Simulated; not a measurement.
input.yaml

```yaml
crystal:
  lattice:
    - [4.0186902025, 0.0, 0.0]
    - [0.0, 4.0186902025, 0.0]
    - [0.0, 0.0, 4.0186902025]
  atoms:
    - { symbol: Be, position: [0.0, 0.0, 0.0] }
    - { symbol: Be, position: [0.5, 0.5, 0.5] }
    - { symbol: Be, position: [0.25, 0.0, 0.5] }
    - { symbol: Be, position: [0.75, 0.0, 0.5] }
    - { symbol: Be, position: [0.5, 0.25, 0.0] }
    - { symbol: Be, position: [0.5, 0.75, 0.0] }
    - { symbol: Be, position: [0.0, 0.5, 0.25] }
    - { symbol: Be, position: [0.0, 0.5, 0.75] }
hamiltonian:
  xc: blyp
  pseudopotentials:
    kind: paw
    paw:
      Be: "pseudopotentials/Be.paw"
basis:
  ecutwfc: 420
  fft_grid_basis: typed
kpoints:
  mp_grid: { grid: [8, 8, 8], shift: [0, 0, 0] }
magnetization:
  spin_polarized: false
scf:
  occupations: { method: fermi_dirac, width: 0.1 }
```

Output

```
Engine: dft, aarch64-unknown-linux-gnu
Pseudopotentials: kind: paw
Pseudopotential: Be, paw, valence charge 2, recommended cutoff 420 eV (normal) 
Functional definition: BLYP
  parameter beta = 0.0042
  parameter a = 0.04918
  parameter b = 0.132
  parameter c = 0.2533
  parameter d = 0.349
  exchange = b88_x(beta = beta)
  correlation = lyp_c(a = a, b = b, c = c, d = d)
Crystal: 8 atoms, lattice volume = 64.901 Å³
Basis set: ecut = 420 eV, 1309 PW (Γ), exchange–correlation on 54×54×54 points (8 copies of the dense FFT grid, shifted against one another)
Bands: 16, of which v1, the nominal top of the filled ones, is band 8 counted from 1 (7 counted from 0)
Symmetry: 48 space group operations
Space group: Pm-3n (ITA 223), of the structure as read, at distance tolerance 4.0e-5 Å
k-points: 35 of 512
Non-local potential: Be, projectors of the file, l = 0: 2, l = 1: 2, l = 2: 1
PAW form: soft (Blöchl's): semilocal exchange-correlation on the pseudo side does not see the compensation charge
PAW frozen core: Be, regenerated for the run's functional, and the local potential with it (the file was generated under x = pbe(κ = 0.804, μ = 0.2195149727645171), c = pbe(β = 0.06672455060314922))
PAW one-centre angular grid: Be, 110 points (default); XC on 64 Gauss nodes
Initial density: superposition of atomic densities (neutral atoms: chi_scale 0, normalization atom), corrected by the library's trained network
Initial wavefunctions: pseudopotential atomic-orbital guess
Functional: x = b88, c = lyp
SCF iter   1: F=—  HF=-742.238853 eV  |F-HF|=—  |Δ(HF+E_count)|=         —  Δρ=7.07e-3  dr2=4.58e-2  ethr=1.77e-3  ⟨swp⟩=5.7  Hψ=3353  notcnv=0  defer=10
SCF iter   2: F=—  HF=-742.229788 eV  |F-HF|=—  |Δ(HF+E_count)|=   9.06e-3  Δρ=4.22e-3  dr2=1.57e-2  ethr=2.86e-4  ⟨swp⟩=1.0  Hψ=840  notcnv=0  defer=10
SCF iter   3: F=—  HF=-742.226234 eV  |F-HF|=—  |Δ(HF+E_count)|=   3.55e-3  Δρ=2.81e-4  dr2=5.75e-5  ethr=9.82e-5  ⟨swp⟩=2.8  Hψ=798  notcnv=0  defer=10
SCF iter   4: F=—  HF=-742.226215 eV  |F-HF|=—  |Δ(HF+E_count)|=   1.88e-5  Δρ=2.64e-5  dr2=4.18e-7  ethr=3.59e-7  ⟨swp⟩=2.9  Hψ=814  notcnv=0  defer=10
iter 5 did not close the SCF: its close was put off for the readings that it lacked (scf_convergence_deferred on its scf_iter line)
SCF iter   5: F=-742.226215 eV  HF=-742.226215 eV  |F-HF|=3.71e-9  |Δ(HF+E_count)|=   1.39e-7  Δρ=2.85e-6  dr2=3.81e-9  ethr=2.61e-9  ⟨swp⟩=2.0  Hψ=792  notcnv=0  defer=10
SCF iter   6: F=-742.226215 eV  HF=-742.226215 eV  |F-HF|=2.80e-11  |Δ(HF+E_count)|=   4.96e-9  Δρ=1.84e-7  dr2=9.69e-12  ethr=2.38e-11  ⟨swp⟩=1.0  Hψ=1505  notcnv=0
SCF 1 converged in 6 iterations: F = -742.226215 eV  dr2 = 9.69e-12
SCF converged after 6 iterations
Free energy (F): -742.226215 eV
Harris-Foulkes:  -742.226215 eV  (|F-HF|=2.80e-11)
Internal energy: -742.184712 eV  (E = F + TS)
E sigma→0 (E₀):  -742.205464 eV
Entropy (-TS):   -0.041503 eV (-5.188 meV/atom)
Fermi energy:    8.066399 eV
--- Per-component energies (eV) ---
  E_band       = 54.287079
  E_kinetic    = 167.716103
  E_local      = 17.563402  (includes V_loc(G=0)·N_el)
  E_nonlocal   = 37.922157
  E_hartree    = 0.438234
  E_xc         = -150.383228
  E_vxc        = -156.699833  (∫ρ·V_xc dr)
  E_paw        = -485.018020  (= ΣΔE_a)
  E_vpaw       = -13.091213  (= ΣTr[D̂ρ^β])
  E_aug_tail   = -0.000006  (compensation charges beyond the density's cutoff)
  E_ewald      = -330.422756
  E_core_change = -0.000599  (= ΣΔE_core)
  E_smearing   = -0.041503  (= −TS)
  E_closure    = 0.000000  (closes the sum)
  Σ components = -742.226215   (vs F -742.226215, Δ=0.00e0)
```

Command:

```sh
dft run input.yaml --threads 4 --pin off --max-ram 8192MiB --backend cpu --events-out ev --progress --plain --runs-dir out
```

On 4 threads of Arm Neoverse V1 (shared host) this took about 0.64 s of wall time and 2.1 s of CPU time, with 0.33 GiB at the peak.
